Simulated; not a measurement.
Theory: DFT PBE, scalar-relativistic, plane waves, PAW. Cutoff 420 eV, Γ-centred 12×12×12 mesh (4-atom cell), Gaussian smearing of 0.02 eV, no spin polarisation.

Formation energies are uncorrected and count from the elements' standard states at the same level.

Q: Find a candidate cubic metal that holds H and 1 more element, with a formation energy near −0.36 eV/atom and a density near 8.85 g/cm³, in a cell of 4 atoms.

A: LuH3, space group Pm-3m (No. 221). Lu has 12 H at 2.28 Å; H is surrounded by 4 Lu at 2.28 Å and 8 H at 2.28 Å.

```cif
data_structure
_symmetry_space_group_name_H-M 'Pm-3m'
_symmetry_Int_Tables_number 221
_cell_length_a 3.2203
_cell_length_b 3.2203
_cell_length_c 3.2203
_cell_angle_alpha 90.000
_cell_angle_beta 90.000
_cell_angle_gamma 90.000
_cell_volume 33.39
loop_
_atom_site_label
_atom_site_type_symbol
_atom_site_symmetry_multiplicity
_atom_site_Wyckoff_symbol
_atom_site_fract_x
_atom_site_fract_y
_atom_site_fract_z
_atom_site_occupancy
Lu1 Lu 1 a 0.00000 0.00000 0.00000 1
H1 H 3 c 0.00000 0.50000 0.50000 1
```

- Volume per atom: 8.35 Å³
- Density: 8.85 g/cm³
- Formation energy: −0.36 eV/atom
- Gap on the 12×12×12 mesh of the 4-atom cell: 0 eV (a metal)

The cell was found from a structure generator's guess, not taken from experiment. Other answers may fit too; this one was computed.

With hydrogen, zero-point motion can shift formation energies by some tens of meV/atom. A structure relaxed within its symmetry needn't be a true minimum.

Wall time of the runs with 4 atoms in the input, where recorded: PBE single point, 1 s; PBE cell relaxation (3 runs), 3.4 to 6.8 s each. They ran on one thread of Intel Xeon 6975P-C (Granite Rapids). Launch command: `dft run input.yaml --threads 1 --pin off --max-ram 2048MiB --backend cpu --events-out ev --progress --plain --runs-dir out`. The times give a sense of scale, and aren't a controlled comparison. The hosts were shared, so the times are rough. The program was a development build.
